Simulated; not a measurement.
The calculation used DFT PBE, scalar-relativistic, plane waves, PAW. Settings: cutoff 420 eV, Γ-centred meshes spaced at most about 0.3 Å⁻¹, and about 0.25 Å⁻¹ or finer for metals (2π included), Gaussian smearing. No spin polarisation.

All energies are static (0 K, no zero-point motion).

Compare these two cells of Be₃CdSe, each relaxed at this level.

A.

Space group Pm-3m (No. 221). a = 4.400 Å, b = 4.400 Å, c = 4.400 Å, α = 90.00°, β = 90.00°, γ = 90.00°
```json
{"atom": "Be", "site": "3c", "symmetry": "4/mm.m", "x": "0.0000", "y": "0.5000", "z": "0.5000"}
{"atom": "Cd", "site": "1a", "symmetry": "m-3m", "x": "0.0000", "y": "0.0000", "z": "0.0000"}
{"atom": "Se", "site": "1b", "symmetry": "m-3m", "x": "0.5000", "y": "0.5000", "z": "0.5000"}
```

B.

Space group Pm-3m (No. 221). a = 4.495 Å, b = 4.495 Å, c = 4.495 Å, α = 90.00°, β = 90.00°, γ = 90.00°
```csv
atom,site,symmetry,x,y,z
Be,3c,4/mm.m,0.5000,0.0000,0.5000
Cd,1b,m-3m,0.5000,0.5000,0.5000
Se,1a,m-3m,0.0000,0.0000,0.0000
```

Task: Which arrangement of the elements on these sites is preferred, and by what margin?

Result: A is lower, by 211 meV/atom. The two share one framework of sites and differ in which element sits where. A has the antiperovskite type, space group Pm-3m (No. 221), 17.0 Å³/atom and no gap on its mesh; B has the antiperovskite type, space group Pm-3m (No. 221), 18.2 Å³/atom and no gap. Counting Be or Cd atoms around Se (for each partner element, those within 1.25 times its shortest distance or 1.15 times the sum of covalent radii, where it is the nearest in units of that sum or under 1.3; the shortest distance is added where it is long for a bond), A has Se 6 and B has Se 12 from 3.2 Å. The denser one is the lower, and pressure would at first widen the difference. Even the lower one lies +0.90 eV/atom against the reference forms of the elements (uncorrected), so neither is stable at this level. In A, Be has 2 Se at 2.20 Å, 4 Cd at 3.11 Å and 8 Be at 3.11 Å; Cd is surrounded by 12 Be at 3.11 Å; Se is surrounded by 6 Be at 2.20 Å. In B, around Be lie 2 Cd at 2.25 Å, 4 Se at 3.18 Å and 8 Be at 3.18 Å; Cd is surrounded by 6 Be at 2.25 Å; Se is surrounded by 12 Be at 3.18 Å (long contacts). Both come from invented guesses. The lowest form computed isn't among them: it has space group P4mm (No. 99), 14.6 Å³/atom and lies 0.52 eV/atom below the best shown.
